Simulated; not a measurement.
SnSe (zincblende) at its r2SCAN geometry, run at 2 levels of theory. The cell comes from a prototype generator: it can be a known phase or a hypothetical one. Spin polarisation is off.

The LDA input:
```yaml
crystal:
  lattice:
    - [0.0, 3.3639844462, 3.3639844462]
    - [3.3639844462, 0.0, 3.3639844462]
    - [3.3639844462, 3.3639844462, 0.0]
  atoms:
    - { symbol: Sn, position: [0.0, 0.0, 0.0] }
    - { symbol: Se, position: [0.25, 0.25, 0.25] }
kpoints:
  mp_grid: { grid: [6, 6, 6] }
  band_path:
    path:
      - [0.0, 0.0, 0.0]
      - [-0.5, -0.5, 0.0]
      - [-0.375, -0.375, 0.25]
      - [-0.375, 0.0, 0.375]
      - [0.0, 0.0, 0.5]
      - [-0.5, -0.25, 0.25]
    npoints: 1
hamiltonian:
  xc: lda
scf:
  occupations: { method: fermi_dirac, width: 0.02 }
  n_extra_bands: 4
output:
  forces: true
  stress: true
  eigenvalues: true
```

Main results, then, where recorded, the levels near the gap in eV from the Fermi energy (columns number the bands from 0), one row a point of the path (Γ, X, U, K, L, W):
```
Crystal: 2 atoms, lattice volume = 76.136 Å³
Symmetry: 24 space group operations
Space group: F-43m (ITA 216)
```
```
Basis set: ecut = 420 eV, 1459 PW (Γ)
k-points: 16 of 216 (time reversal used)
SCF converged after 6 iterations
Free energy (F): -11262.894895 eV
Internal energy: -11262.893875 eV  (E = F + TS)
E sigma→0 (E₀):  -11262.894385 eV
Entropy (-TS):   -0.001020 eV (-0.510 meV/atom)
Fermi energy:    5.043781 eV
--- Stress (GPa, compression-positive) ---
       -2.030902       0.000000       0.000000
        0.000000      -2.030902       0.000000
        0.000000       0.000000      -2.030902
  P = ⅓ Tr σ = -2.0309 GPa (-20.309 kbar)
```
```tsv
band_10	band_11	band_12	band_13	band_14	band_15	band_16	band_17
-13.200	-5.353	-2.146	-2.146	-2.146	1.539	1.539	1.539
-12.572	-7.417	-3.373	-3.373	-0.556	0.012	4.391	4.391
-12.585	-7.367	-3.830	-3.168	-0.434	1.228	3.410	3.698
-12.585	-7.367	-3.830	-3.168	-0.434	1.228	3.410	3.698
-12.738	-7.148	-2.670	-2.670	-2.144	2.296	2.296	3.355
-12.569	-7.383	-3.674	-3.592	0.131	1.622	2.199	3.930
```

LDA gives no gap: the lowest nominally empty band dips 0.12 eV below the top of the last filled one (its bottom at X, the top at W), so the cell is a metal or semimetal at this level.

HSE06. Against the first input these blocks differ (the band path and keys that only write files left aside):
```yaml
kpoints:
  mp_grid: { grid: [4, 4, 4] }
hamiltonian:
  xc: hse06
```

```
Basis set: ecut = 420 eV, 1459 PW (Γ)
k-points: 8 of 64 (time reversal used)
Exchange kernel: α = 0.2500, screened, ω = 0.2079 Å⁻¹, Wigner–Seitz truncation, v(0) = 1042.1584 eV·Å³, q-mesh 4×4×4
hybrid outer 1: dexx = +1.109e-2 eV, tail = 1.05e-4 eV
hybrid outer 2: dexx = +1.208e-6 eV, tail = 2.46e-8 eV, Δε = 8.77e-3 eV
hybrid SCF converged: 2 outer / 11 inner (+8 warm-up)
Free energy (F): -11499.101935 eV
Internal energy: -11499.101913 eV  (E = F + TS)
E sigma→0 (E₀):  -11499.101924 eV
Entropy (-TS):   -0.000023 eV (-0.011 meV/atom)
Fermi energy:    5.504936 eV
--- Stress (GPa, compression-positive) ---
        0.121658       0.000000       0.000000
        0.000000       0.121658       0.000000
        0.000000       0.000000       0.121658
  P = ⅓ Tr σ = 0.1217 GPa (1.217 kbar)
```
```tsv
band_10	band_11	band_12	band_13	band_14	band_15	band_16	band_17
-14.890	-5.923	-2.866	-2.866	-2.866	1.718	1.718	1.718
-14.171	-8.464	-4.184	-4.184	-0.897	0.145	4.867	4.867
-14.185	-8.403	-4.664	-3.963	-0.703	1.378	3.777	4.083
-14.185	-8.403	-4.664	-3.963	-0.703	1.378	3.777	4.083
-14.362	-8.156	-3.428	-3.428	-2.546	2.524	2.524	3.722
-14.167	-8.422	-4.516	-4.390	-0.159	1.888	2.421	4.272
```

HSE06 gives an indirect gap of 0.30 eV, from W to X; the least direct gap is 1.04 eV at X. The mean stress, +0.1 GPa, is small, and the program warns that its thresholds are loose for a hybrid's stress.

The hybrids run on coarser meshes, which limits their stresses and small splittings of levels.

Totals of different functionals can't be compared.

No spin-orbit coupling is included; it can move band edges with weight on the heavy atoms by tenths of an eV.

Timing: 5 timed runs behind this (inputs of 2 atoms) needed 2.6 to 42 s of wall time each (median 14 s), on 2 threads of Arm Neoverse V1. For example: LDA single point, 2.6 s; r2SCAN relaxation, 14 s; HSE06 single point, 42 s. Launch command: `dft run input.yaml --threads 2 --pin off --max-ram 2211MiB --backend cpu --events-out ev --progress --plain --runs-dir out`. This isn't a like-for-like benchmark. The hosts were shared, and the program was a development build.
